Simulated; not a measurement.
**Sn2GeN2: competing structures**

Theory: DFT PBE, scalar-relativistic, plane waves, PAW. All cells share a 420 eV cutoff and Γ-centred k meshes spaced at most about 0.3 Å⁻¹ (about 0.25 or finer for metals, 2π included). No spin polarisation.

Energies over the elements count from the elements' standard structures at the same level (N₂ as a molecule), with no fitted energy shifts. The references include grey tin.

Temperature and zero-point effects are left out. The comparison covers the computed candidates alone. Weakly bound directions are ill-defined at this level, which has no dispersion term (P-3m1 at 16.9 Å³/atom, P31m, P-3m1 at 17.6 Å³/atom), and this can change margins and order among such cells. The zero gap of P-3m1 at 16.9 Å³/atom, P-3m1 at 17.6 Å³/atom may come from the functional, which often closes small gaps.

Invented guesses were relaxed alike, and ends that match in structure were merged. ΔE counts from the first row. Coordination counts N atoms around Ge and Sn (those within 1.25 times the shortest such distance or 1.15 times the sum of covalent radii, 1.27 where that leaves under three; a plus sign parts nearer from farther groups; the shortest distance is added where it exceeds 1.18 times the sum of covalent radii; a slash parts the counts of unlike sites). The ends were matched against large subsets of the Crystallography Open Database and the Materials Project, so a missing match doesn't prove that a structure is unreported.

| # | reached from | type and space group | atoms | Å³/atom | coordination | ΔE (meV/atom) | gap on mesh (eV) | in databases |
| --- | --- | --- | --- | --- | --- | --- | --- | --- |
| 1 | NiH2O2 type (P-3m1) | P-3m1 (No. 164) | 5 | 16.9 | Sn 1, Ge 6 | 0 | 0.00 | no match |
| 2 | random cell | Cmmm (No. 65) | 10 | 25.9 | Sn 2+2 from 3.2 Å/4 from 3.3 Å, Ge 2+2 from 3.1 Å | 182 | 0.00 | no match |
| 3 | random cell | P31m (No. 157) | 10 | 20.8 | Sn 1/3, Ge 1 | 253 | 0.00 | no match |
| 4 | a cell proposed by chemical analogy | P-3m1 (No. 164) | 5 | 17.6 | Sn 3, Ge 6 from 2.5 Å | 278 | 0.00 | no match |

The lowest: Space group P-3m1 (No. 164), trigonal, a = 3.147 Å, c = 9.851 Å. Sn is surrounded by 1 N at 2.11 Å; Ge has 6 N at 2.08 Å; N is surrounded by 3 Ge at 2.08 Å and 1 Sn at 2.11 Å. Its energy over the elements is +0.25 eV/atom. The separate elements lie lower, so it is unstable against them. An observed structure of this formula, if there is one, may be missing.

Space group P-3m1 (No. 164). a = 3.147 Å, b = 3.147 Å, c = 9.851 Å, α = 90.00°, β = 90.00°, γ = 120.00°
```csv
atom,site,symmetry,x,y,z
Sn,2d,3m.,0.3333,0.6667,0.3164
Ge,1a,-3m.,0.0000,0.0000,0.0000
N,2d,3m.,0.3333,0.6667,0.1024
```

The second: Space group Cmmm (No. 65), orthorhombic, a = 6.522 Å, b = 8.932 Å, c = 8.889 Å. Sn on a site of symmetry mm2 has 2 Ge at 2.75 Å, 2 Sn at 2.97 Å and 4 N at 3.30–3.32 Å; Sn on a site of symmetry m2m has 2 Sn at 2.97 Å, 2 N at 3.19 Å, 2 Sn at 3.37 Å and 1 Sn at 3.62 Å; around Ge lie 2 Sn at 2.75 Å and 2 N at 3.11 Å; N on its first site has 1 N at 1.12 Å and 4 Sn at 3.19–3.32 Å; 1 more site not described. The shortest distance is 2.08 Å (Ge–N) in the first and 1.12 Å (N–N) in the second. The second holds N–N pairs as short as in free N₂ molecules (shortest 1.12 Å); in the first the shortest N–N distance is 2.72 Å. Cells relaxed within their symmetry can be saddle points. Some structure types and database cells were kept out of the candidates from the start, so a known form may be missing.
